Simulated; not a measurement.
Level of theory: DFT PBE, scalar-relativistic, plane waves, PAW. All cells share a 420 eV cutoff and Γ-centred k meshes spaced at most about 0.3 Å⁻¹ (about 0.25 or finer for metals, 2π included). Collinear spin in cells that started with moments and kept them past the coarse steps, no spin elsewhere.

Each of these unrelaxed guesses is relaxed in cell and atoms within its symmetry. A guess keeps its type if space group and coordination stay and the shape of the cell changes little (axis ratios within about 15 %, angles within 6°); the volume may change.

1. CuNi2 (collinear spin from parallel moments)

```
CELL_PARAMETERS angstrom
2.51617 0.00000 0.00000
-1.25808 2.17907 0.00000
0.00000 0.00000 11.99062
ATOMIC_POSITIONS crystal
Cu 0.33333 0.66667 0.25000
Cu 0.66667 0.33333 0.75000
Ni 0.33333 0.66667 0.91667
Ni 0.33333 0.66667 0.58333
Ni 0.66667 0.33333 0.08333
Ni 0.66667 0.33333 0.41667
```

2. TiSiIr

```
CELL_PARAMETERS angstrom
3.94584 0.00000 0.00000
-1.97292 3.41719 0.00000
0.00000 0.00000 7.31886
ATOMIC_POSITIONS crystal
Ti 0.33333 0.66667 0.50000
Ti 0.66667 0.33333 0.50000
Si 0.00000 0.00000 0.50000
Si 0.00000 0.00000 0.00000
Ir 0.00000 0.00000 0.76304
Ir 0.00000 0.00000 0.23696
```

3. TaN

```
CELL_PARAMETERS angstrom
1.70504 -2.14251 0.00000
1.70504 2.14251 0.00000
-0.64736 0.00000 4.51170
ATOMIC_POSITIONS crystal
Ta 0.00000 0.00000 0.50000
N 0.50000 0.50000 0.50000
```

4. Zn5S3O2

```
CELL_PARAMETERS angstrom
1.79009 1.03351 14.61600
-1.79009 1.03351 14.61600
0.00000 -2.06701 14.61600
ATOMIC_POSITIONS crystal
Zn 0.40000 0.40000 0.40000
Zn 0.00000 0.00000 0.00000
Zn 0.60000 0.60000 0.60000
Zn 0.20000 0.20000 0.20000
Zn 0.80000 0.80000 0.80000
S 0.90000 0.90000 0.90000
S 0.50000 0.50000 0.50000
S 0.10000 0.10000 0.10000
O 0.70000 0.70000 0.70000
O 0.30000 0.30000 0.30000
```

Task: Which guesses survive the relaxation?

Result: Guesses 1, 2 and 4 keep their type.

```csv
guess,kept,start group,end group,V start (Å³/atom),V end,"b/a and c/a, end over start",nearest neighbours start,nearest neighbours end
1,yes,P6_3/mmc,P6_3/mmc,11.0,11.2,"1.00, 1.04","Cu 12, Ni 12","Cu 12, Ni 12"
2,yes,P6/mmm,P6/mmm,16.4,24.7,"1.00, 1.09","Ir 2, Si 2, Ti 6","Ir 2, Si 2, Ti 6"
3,no,C2/m,P4/mmm,16.5,13.6,-,"N 2, Ta 2","N 4, Ta 4"
4,yes,R-3m,R-3m,16.2,13.8,"1.00, 0.98","O 6, S 6, Zn 6","O 6, S 6, Zn 6"
```

Neighbours count within 15 % of an atom's shortest distance; end groups are read at 0.02 Å (0.05 Å in metals).

These runs have no spin–orbit coupling, which can matter for Ir and Ta. The magnetic state reached may not be the lowest. Cells relaxed within their symmetry can be saddle points.

Cost: 4 of the runs behind this (PBE cell relaxation; inputs of 2 to 10 atoms) took 65 s to 4 min of wall time each, on 1 to 4 threads of Arm Neoverse V1 or Intel Xeon Platinum 8488C (Sapphire Rapids). Launch command of the longest: `dft run input.yaml --threads 1 --pin off --max-ram 2560MiB --backend cpu --events-out ev --progress --plain --runs-dir out`. The hosts were shared, and the program was a development build.
